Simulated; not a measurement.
ZrS₂, CdCl2 type, relaxed with r2SCAN+rVV10, was run under altered settings. All numbers are computed, without spin polarisation but where a row says otherwise.

```yaml
crystal:
  lattice:
    - [1.83946, 1.06201, 5.98935]
    - [-1.83946, 1.06201, 5.98935]
    - [0.00000, -2.12402, 5.98935]
  atoms:
    - { symbol: Zr, position: [0.00000, 0.00000, 0.00000] }
    - { symbol: S, position: [0.25323, 0.25323, 0.25323] }
    - { symbol: S, position: [0.74677, 0.74677, 0.74677] }
```

The base run's other keys:
```yaml
kpoints:
  mp_grid: { grid: [4, 4, 4] }
hamiltonian:
  xc: hse06
scf:
  occupations: { method: fixed }
  n_extra_bands: 4
```

It takes 15 iterations with 1401 plane waves at 420 eV and 13 k points, and leaves a mean stress of +0.28 GPa. The gap over this mesh is 1.618 eV.

Outcomes, with energy and stress as changes against the base:
```csv
setting,outcome,ΔF (meV/atom),Δ mean stress (GPa),gap on the mesh (eV),iterations
"PBE hybrid, exx coeff 0.3, omega 0.3 1/Å",converged,–,-0.1,1.564,16
"PBE hybrid, exx coeff -0.2, unscreened",refused,–,–,–,–
"PBE hybrid, exx coeff 0.05, omega 0.3 1/Å",converged,–,+1.0,0.943,13
"PBE hybrid, exx coeff -0.2, omega 0.1 1/Å",refused,–,–,–,–
basis.ecutwfc: 500,converged,-0.5,0.0,1.618,15
basis.ecutwfc: 160,"converged, warned",+2243,-2.0,1.694,20
```
A dash marks a value that wasn't obtained or can't be compared. Stress is positive in compression.

- PBE hybrid, exx coeff 0.3, omega 0.3 1/Å. That is 30 % exact exchange, screened with ω = 0.3 1/Å, against HSE06's 25 % screened at 0.208 1/Å. The mean stress moves by -0.1 GPa and the gap on the mesh by -0.054 eV (to 1.564). Totals of different functionals aren't comparable.
- PBE hybrid, exx coeff -0.2, unscreened. The program doesn't start. Error: invalid value for `hamiltonian.xc.exx.coeff`: must be finite and in (0, 1]; got -0.2
- PBE hybrid, exx coeff 0.05, omega 0.3 1/Å. That is 5 % exact exchange, screened with ω = 0.3 1/Å, against HSE06's 25 % screened at 0.208 1/Å. The mean stress moves by +1.0 GPa and the gap on the mesh by -0.675 eV (to 0.943). Totals of different functionals aren't comparable.
- PBE hybrid, exx coeff -0.2, omega 0.1 1/Å. The program doesn't start. Error: invalid value for `hamiltonian.xc.exx.coeff`: must be finite and in (0, 1]; got -0.2
- basis.ecutwfc: 160. 325 plane waves in place of 1401. The free energy moves by +2243 meV an atom, the mean stress by -2.0 GPa and the gap on the mesh by +0.076 eV (to 1.694). The basis is too small: these are errors of the cutoff. Warned: cutoff below recommended.

Within 1 meV an atom, 0.1 GPa and 0.005 eV of the base stay: basis.ecutwfc: 500.

The stress of a hybrid is loosely converged in these runs.

The meshes of the hybrids are coarse, so their gaps aren't converged to the digits shown.
